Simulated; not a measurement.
LuAs built on the zincblende prototype, relaxed with r2SCAN in a PAW code. Space group F-43m (No. 216), cubic; conventional cell a = 6.311 Å, 31.42 Å³ an atom. Lu has 4 As at 2.73 Å; As has 4 Lu at 2.73 Å.

The axes x, y and z are those of this cell:
```
Lu As
1.0
     0.00000    3.15538    3.15538
     3.15538    0.00000    3.15538
     3.15538    3.15538    0.00000
Lu As
1 1
Direct
  0.00000 0.00000 0.00000
  0.25000 0.25000 0.25000
```

Unstrained: With PBE the gap is 1.648 eV and direct, at X. The r2SCAN gap is direct at X: 1.982 eV. The HSE06 gap is direct at X: 2.373 eV. Meshes: PBE 8×8×8, r2SCAN 8×8×8, HSE06 6×6×6. Strains are changes of length per length. After each strain the atoms were relaxed again with r2SCAN within the symmetry that the strain leaves, so tilts or polar shifts that break it weren't tested; points keep the names that they have in the unstrained zone. No spin polarisation and no zero-point or thermal motion; the cell was built from a prototype and may be hypothetical.

Q: One strain changed the r2SCAN stress by xx -2.06, yy -2.06, zz -2.06, xy +1.02, xz +1.02, yz +1.02 GPa (compression positive) and the gap by -0.119 eV (PBE), -0.139 eV (r2SCAN), -0.170 eV (HSE06). Which kind of strain was it, and roughly how large?

A: Epitaxial +4.73 % in the plane normal to [111], free normal strain -6.28 %. The pattern of the stress gives the kind; the size needs the stiffness, so it is an estimate.

Q: One strain changed the r2SCAN stress by xx +6.53, yy +6.53, zz +6.53 GPa (compression positive) and the gap by -0.146 eV (PBE), -0.137 eV (r2SCAN), -0.148 eV (HSE06). Which kind of strain was it, and roughly how large?

A: Isotropic -3.15 % on every length. The pattern of the stress gives the kind; the size needs the stiffness, so it is an estimate.

Q: Apply biaxial +3.31 % in x and y, z held. How far does the gap move, against the unstrained cell?

A: PBE: the gap goes from 1.648 to 1.637 eV (-0.011 eV). r2SCAN: the gap goes from 1.982 to 1.963 eV (-0.019 eV). HSE06: the gap goes from 2.373 to 2.355 eV (-0.018 eV). The r2SCAN energy rises by 24.2 meV an atom.

The runs are scalar-relativistic, without spin-orbit coupling.

The meshes of the hybrids are coarse, so their gaps aren't converged to the digits shown.

Run times: 15 timed runs behind this (inputs of 2 atoms) needed 1.8 s to 4 min of wall time each (median 20 s), on 2 to 4 threads of Arm Neoverse N1 (where recorded). For example: PBE single point (3 runs), 1.8 to 4.4 s each on 4 threads; r2SCAN single point (4 runs), 4.2 to 20 s each on 2 to 4 threads; PBE band structure, 9.6 s on 2 threads; PBE relaxation, 22 s on 2 threads; r2SCAN relaxation, 27 s on 2 threads; HSE06 single point (4 runs), 57 s to 4 min each on 2 to 4 threads. The times give a sense of scale, and aren't a controlled comparison. Some hosts were shared, and the program was a development build.
